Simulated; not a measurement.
Level of theory: DFT PBE, scalar-relativistic, plane waves, PAW. Settings: cutoff 420 eV, Γ-centred meshes spaced at most about 0.3 Å⁻¹, and about 0.25 Å⁻¹ or finer for metals (2π included), Gaussian smearing. No spin polarisation.

These are static total energies at zero pressure.

Two forms of Li₃LaTe were relaxed alike.

A.

```
CELL_PARAMETERS angstrom
5.13399 0.00000 0.00000
0.00000 5.13399 0.00000
0.00000 0.00000 5.13399
ATOMIC_POSITIONS crystal
Li 0.00000 0.50000 0.50000
Li 0.50000 0.50000 0.00000
Li 0.50000 0.00000 0.50000
La 0.00000 0.00000 0.00000
Te 0.50000 0.50000 0.50000
```

B.

```
CELL_PARAMETERS angstrom
5.65635 0.00000 0.00000
0.00000 5.65635 0.00000
0.00000 0.00000 5.65635
ATOMIC_POSITIONS crystal
Li 0.00000 0.50000 0.50000
Li 0.50000 0.00000 0.50000
Li 0.50000 0.50000 0.00000
La 0.50000 0.50000 0.50000
Te 0.00000 0.00000 0.00000
```

Task: Which arrangement of the elements on these sites is preferred, and by what margin?

Result: A is lower, by 1.10 eV/atom. The two share one framework of sites and differ in which element sits where. A has the antiperovskite type, space group Pm-3m (No. 221), 27.1 Å³/atom and no gap on its mesh; B has the antiperovskite type, space group Pm-3m (No. 221), 36.2 Å³/atom and no gap. The shortest distance is 2.57 Å (Li–Te) in A and 2.83 Å (Li–La) in B. The denser one is the lower, and pressure would at first widen the difference. In A, Li is surrounded by 2 Te at 2.57 Å, 4 La at 3.63 Å and 8 Li at 3.63 Å; La has 12 Li at 3.63 Å; Te has 6 Li at 2.57 Å and 8 La at 4.45 Å. In B, Li has 2 La at 2.83 Å, 4 Te at 4.00 Å and 8 Li at 4.00 Å; La has 6 Li at 2.83 Å; Te has 12 Li at 4.00 Å (long contacts). Both come from invented guesses. The lowest form computed isn't among them: it has space group I4mm (No. 107), 24.5 Å³/atom and lies 0.42 eV/atom below the best shown.

Spin–orbit coupling, which can matter for Te, is left out.
